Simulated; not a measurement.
# GeF2: the cell at several levels of theory

An exercise on one series of results from a longer session: the logs are not shown, and one member is left open.

Code: an electronic-structure code. PAW datasets, plane waves, zero pressure. The calculation is spin-unpolarised, and the structure need not be a phase that has been made.

## Starting point

In-plane lattice: a = 2.420 Å, b = 2.420 Å, γ = 120.0°; thickness between the outer nuclei 1.97 Å. Near Ge stand 6 F at 1.71 Å; near F stand 3 Ge at 1.71 Å.

As a file:

```cif
data_structure
_symmetry_space_group_name_H-M 'P 1'
_symmetry_Int_Tables_number 1
_cell_length_a 2.4199
_cell_length_b 2.4199
_cell_length_c 18.0000
_cell_angle_alpha 90.000
_cell_angle_beta 90.000
_cell_angle_gamma 120.000
_cell_volume 91.29
loop_
_atom_site_label
_atom_site_type_symbol
_atom_site_fract_x
_atom_site_fract_y
_atom_site_fract_z
_atom_site_occupancy
Ge1 Ge 0.00000 0.00000 0.50000 1
F1 F 0.33333 0.66667 0.55463 1
F2 F 0.66667 0.33333 0.44537 1
```
Periodic in the plane only; c spans the vacuum.

The first run:

Input file input.yaml:

```yaml
crystal:
  lattice:
    - [2.41994838, 0.0, 0.0]
    - [-1.20997419, 2.0957367729, 0.0]
    - [0.0, 0.0, 18.0]
  atoms:
    - { symbol: Ge, position: [0.0, 0.0, 0.5] }
    - { symbol: F, position: [0.3333333333, 0.6666666667, 0.5546287252] }
    - { symbol: F, position: [0.6666666667, 0.3333333333, 0.4453712748] }
  periodic: [true, true, false]
kpoints:
  mp_grid: { grid: [12, 12, 1] }
hamiltonian:
  xc: pbe
scf:
  occupations: { method: fermi_dirac, width: 0.02 }
relax:
  f_tol: 0.005
  cell: {}
output:
  write_density: true
  write_potential: true
  elf: true
  volumetric_format: npy
```

Among the steps run: PBE: cell and atoms; r2SCAN: cell and atoms; Relaxation with PBEsol; Relaxation with LDA; Relaxation with HSE06.

One of the session's tables, all rows but one given; the rest of the session is left out.

| level | a (Å) | area (Å²/atom) |
| --- | --- | --- |
| PBE | 3.592 | 3.725 |
| r2SCAN | 3.570 | 3.679 |
| PBEsol | ? | ? |
| LDA | 3.505 | 3.545 |
| HSE06 | 3.586 | 3.713 |

Q: Estimate the row for PBEsol from the others.

As computed: a (Å): 3.538; area (Å²/atom): 3.613. In the column «a (Å)» it lies between LDA (3.505) and r2SCAN (3.570).

In words: The first relaxation changed the area by +120.4 % from the start. The area runs from LDA (least) to PBE (most), a spread of 5.1 %, or 2.5 % in length if all axes shared it alike. The meshes differ: PBE 12×12×1, r2SCAN 12×12×1, PBEsol 12×12×1, LDA 12×12×1, HSE06 6×6×1.

Limits of these values: Warnings in the runs' records: band table not solved further, xc potential rough in thin density, slab cell height set, slab electrons at coulomb cutoff.

Wall times with 3 atoms in the input: r2SCAN relaxation, 20 s; PBEsol relaxation, 35 s; LDA relaxation, 44 s; HSE06 relaxation, 2.4 min; PBE relaxation, 2.6 min. They ran on one NVIDIA H100 GPU, with 2 threads of AMD EPYC 7R13 (Zen 3). This isn't a like-for-like benchmark. The hosts were shared, so the times are rough. The program was a development build.
